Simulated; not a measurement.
**Is this Ti₃SnO₈ structure stable?**

The structure comes from a generated guess, relaxed at this level; another structure or a mixture of phases may lie lower.

The calculation used DFT PBE, scalar-relativistic, plane waves, PAW. The final run on the 12-atom cell used 420 eV, a Γ-centred 6×6×6 mesh, 0.02 eV smearing and no spin polarisation.

```cif
data_structure
_symmetry_space_group_name_H-M 'Immm'
_symmetry_Int_Tables_number 71
_cell_length_a 6.0645
_cell_length_b 6.6394
_cell_length_c 6.6425
_cell_angle_alpha 90.000
_cell_angle_beta 90.000
_cell_angle_gamma 90.000
_cell_volume 267.46
loop_
_atom_site_label
_atom_site_type_symbol
_atom_site_symmetry_multiplicity
_atom_site_Wyckoff_symbol
_atom_site_fract_x
_atom_site_fract_y
_atom_site_fract_z
_atom_site_occupancy
Ti1 Ti 4 f 0.24818 0.50000 0.00000 1
Ti2 Ti 2 b 0.50000 0.00000 0.00000 1
Sn1 Sn 2 a 0.00000 0.00000 0.00000 1
O1 O 4 i 0.00000 0.00000 0.31153 1
O2 O 4 j 0.50000 0.00000 0.30835 1
O3 O 8 n 0.26318 0.19964 0.00000 1
```

Energies over the elements count from the elements' standard structures at the same level (O₂ as a molecule), with no fitted energy shifts. The references include grey tin.

**Question.** These tests were run: energy against the elements; phonons on a 2×2×2 q mesh. What do they show?

**Answer.**

```
                       test                             result
energy against the elements                     −2.638 eV/atom
  phonons on a 2×2×2 q mesh  imaginary modes down to 124i cm⁻¹
```

It fails one test: phonons on a 2×2×2 q mesh. So it isn't even a local minimum.

The run for the phonons used a 6×6×6 k mesh.

Wall time of the runs, where recorded: PBE single point (12 atoms), 20 s; PBE cell relaxation (2 runs, 12 atoms), 25 to 98 s each; PBE phonon run, 37 min. They ran on 4 threads of Intel Xeon at 2.7 GHz. Launch command: `dft run input.yaml --threads 4 --pin off --max-ram 8192MiB --backend cpu --events-out ev --progress --plain --runs-dir out`. This isn't a like-for-like benchmark. The hosts were shared, and the program was a development build.
